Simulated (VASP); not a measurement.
# HCl: bond curve in the RPA

HCl, molecule in box, 2 atoms in the cell. PBE, RPA total energies; PAW potentials Cl_GW, H_GW (PBE set).

## Input

INCAR.step1:
```
SYSTEM = HCl
ISMEAR = 0 ; SIGMA = 0.01
EDIFF = 1E-8 ; PREC = Accurate
LASPH = .True. ; LREAL = .False.
LCHARG = .False. ; ENCUT = 300
GGA = PE ; LWAVE = .True.
ALGO = Normal
```

INCAR.step2:
```
SYSTEM = HCl
ISMEAR = 0 ; SIGMA = 0.01
EDIFF = 1E-8 ; PREC = Accurate
LASPH = .True. ; LREAL = .False.
LCHARG = .False. ; ENCUT = 300
GGA = PE ; ALGO = Eigenval
NELM = 1 ; LWAVE = .False.
PRECFOCK = Fast ; LHFCALC = .True.
AEXX = 1.0 ; ALDAC = 0.0
AGGAC = 0.0 ; HFRCUT = -1
```

INCAR.step3:
```
SYSTEM = HCl
ISMEAR = 0 ; SIGMA = 0.01
EDIFF = 1E-8 ; PREC = Accurate
LASPH = .True. ; LREAL = .False.
LCHARG = .False. ; ENCUT = 300
GGA = PE ; ALGO = ACFDT
NOMEGA = 8 ; LWAVE = .False.
PRECFOCK = Fast
```

KPOINTS:
```
k-points
0
Gamma
  1 1 1
```

POSCAR.step1:
```
HCl
1.0
    8.0000000000      0.0000000000      0.0000000000
    0.0000000000      8.0000000000      0.0000000000
    0.0000000000      0.0000000000      8.4000000000
Cl H
1 1
Direct
    0.5000000000      0.5000000000      0.4284464286
    0.5000000000      0.5000000000      0.5715535714
```

POSCAR.step4:
```
HCl
1.0
    8.0000000000      0.0000000000      0.0000000000
    0.0000000000      8.0000000000      0.0000000000
    0.0000000000      0.0000000000      8.4000000000
Cl H
1 1
Direct
    0.5000000000      0.5000000000      0.4238809524
    0.5000000000      0.5000000000      0.5761190476
```

POSCAR.step7:
```
HCl
1.0
    8.0000000000      0.0000000000      0.0000000000
    0.0000000000      8.0000000000      0.0000000000
    0.0000000000      0.0000000000      8.4000000000
Cl H
1 1
Direct
    0.5000000000      0.5000000000      0.4200773810
    0.5000000000      0.5000000000      0.5799226190
```

POSCAR.step10:
```
HCl
1.0
    8.0000000000      0.0000000000      0.0000000000
    0.0000000000      8.0000000000      0.0000000000
    0.0000000000      0.0000000000      8.4000000000
Cl H
1 1
Direct
    0.5000000000      0.5000000000      0.4147500000
    0.5000000000      0.5000000000      0.5852500000
```

POSCAR.step13:
```
HCl
1.0
    8.0000000000      0.0000000000      0.0000000000
    0.0000000000      8.0000000000      0.0000000000
    0.0000000000      0.0000000000      8.4000000000
Cl H
1 1
Direct
    0.5000000000      0.5000000000      0.4010476190
    0.5000000000      0.5000000000      0.5989523810
```

Commands (each step's output is kept before the next begins):
```
cat potpaw_PBE.64/Cl_GW/POTCAR potpaw_PBE.64/H_GW/POTCAR > POTCAR
cp INCAR.step1 INCAR
cp POSCAR.step1 POSCAR
mpirun -np 8 vasp_gam > vasp.out
cp INCAR.step2 INCAR
mpirun -np 8 vasp_gam > vasp.out
rm WAVECAR CHG
cp INCAR.step3 INCAR
mpirun -np 8 vasp_gam > vasp.out
rm WAVECAR CHG
cp INCAR.step1 INCAR
cp POSCAR.step4 POSCAR
mpirun -np 8 vasp_gam > vasp.out
cp INCAR.step2 INCAR
mpirun -np 8 vasp_gam > vasp.out
rm WAVECAR CHG
cp INCAR.step3 INCAR
mpirun -np 8 vasp_gam > vasp.out
rm WAVECAR CHG
cp INCAR.step1 INCAR
cp POSCAR.step7 POSCAR
mpirun -np 8 vasp_gam > vasp.out
cp INCAR.step2 INCAR
mpirun -np 8 vasp_gam > vasp.out
rm WAVECAR CHG
cp INCAR.step3 INCAR
mpirun -np 8 vasp_gam > vasp.out
rm WAVECAR CHG
cp INCAR.step1 INCAR
cp POSCAR.step10 POSCAR
mpirun -np 8 vasp_gam > vasp.out
cp INCAR.step2 INCAR
mpirun -np 8 vasp_gam > vasp.out
rm WAVECAR CHG
cp INCAR.step3 INCAR
mpirun -np 8 vasp_gam > vasp.out
rm WAVECAR CHG
cp INCAR.step1 INCAR
cp POSCAR.step13 POSCAR
mpirun -np 8 vasp_gam > vasp.out
cp INCAR.step2 INCAR
mpirun -np 8 vasp_gam > vasp.out
rm WAVECAR CHG
cp INCAR.step3 INCAR
mpirun -np 8 vasp_gam > vasp.out
```

## Result

- RPA: depth below the longest distance (meV/atom): 577
- PBE: depth below the longest distance (meV/atom): 547
- Exact exchange without correlation: depth below the longest distance (meV/atom): 749

Energy from the last point (meV/atom) against distance:

| A, bond length | PBE | Exact exchange, no correlation | RPA |
|---|---|---|---|
| 1.202 | -469.6 | -707.4 | -508.5 |
| 1.279 | -544.7 | -747.9 | -576.4 |
| 1.343 | -532.8 | -705.1 | -557.3 |
| 1.432 | -439.7 | -566.3 | -454.2 |
| 1.662 | 0 | 0 | 0 |

Distance at the minimum: RPA 1.29 Å, PBE 1.30 Å.

Limits: The box is 8 Å wide, so the molecule feels its copies and the curve isn't quite that of a free one.

VASP 6.6.1 took 694 s on 8 cores (AMD EPYC 9R45 (Zen 5)), a shared host.
